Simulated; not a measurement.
Here is an unrelaxed guess for Zn₂SiN.

```cif
data_structure
_symmetry_space_group_name_H-M 'P4/mmm'
_symmetry_Int_Tables_number 123
_cell_length_a 3.1771
_cell_length_b 3.1771
_cell_length_c 4.3947
_cell_angle_alpha 90.000
_cell_angle_beta 90.000
_cell_angle_gamma 90.000
_cell_volume 44.36
loop_
_atom_site_label
_atom_site_type_symbol
_atom_site_symmetry_multiplicity
_atom_site_Wyckoff_symbol
_atom_site_fract_x
_atom_site_fract_y
_atom_site_fract_z
_atom_site_occupancy
Zn1 Zn 1 b 0.00000 0.00000 0.50000 1
Zn2 Zn 1 c 0.50000 0.50000 0.00000 1
Si1 Si 1 a 0.00000 0.00000 0.00000 1
N1 N 1 d 0.50000 0.50000 0.50000 1
```

Method: DFT PBE, scalar-relativistic, plane waves, PAW. Plane waves to 420 eV, a k mesh through Γ of 6×6×4 on the computed 4-atom cell and Gaussian smearing (0.10 eV); no spin polarisation.

Energies over the elements count from the elements' standard structures at the same level (N₂ as a molecule), with no fitted energy shifts.

**Question.** Estimate its pressure, forces and energy as it stands.

**Answer.** The pressure is 36.7 GPa (the mean over three directions, positive in compression), the largest force is 0.00 eV/Å (symmetry fixes the atoms), and the energy is +1.16 eV/atom against the elements. The shortest distance is 2.20 Å.

**Question.** Is it a good guess?

**Answer.** A rough one: relaxing gains about 0.25 eV/atom (the start's value is from the coarse mesh, so the gain is rough) in 12 ionic steps and ends at +0.91 eV/atom on the finer mesh. The symmetry stays P4/mmm (No. 123). The volume per atom grows by 25.6 %, from 11.1 to 13.9 Å³. The shortest distance goes from 2.20 Å (Zn–N and Zn–Si) to 2.40 Å (Zn–N and Zn–Si). Conventional cell: a = 3.406 Å, c = 4.801 Å. Zn on its first site has 2 Si at 2.40 Å and 4 N at 2.41 Å; Si has 6 Zn at 2.40–2.41 Å; N has 6 Zn at 2.40–2.41 Å; 1 more site not described.

The last run used a 14×14×10 mesh (in the run's order of axes) for its 4-atom cell and Gaussian smearing of 0.10 eV. An odd number of electrons in the primitive cell allows no gap without spin; a larger cell or a magnetic state could open one. The relaxation can't lower the symmetry of the start, and the grade says only how near the guess is to its own end. Symmetry constrained the relaxation, so the result can be a saddle point. Another cell of Zn2SiN relaxed alike, in P-4m2, lies 0.50 eV/atom lower, so this cell isn't the stable form at this level.

Wall time of the runs with 4 atoms in the input, where recorded: PBE single point (3 runs), 6.9 to 37 s each; PBE cell relaxation (3 runs), 74 s to 7 min each. They ran on one thread of Intel Xeon at 2.5 GHz (Skylake/Cascade Lake). Launch command: `dft run input.yaml --threads 1 --pin off --max-ram 2560MiB --backend cpu --events-out ev --progress --plain --runs-dir out`. The times give a sense of scale, and aren't a controlled comparison. The hosts were shared, so the times are rough. The program was a development build.
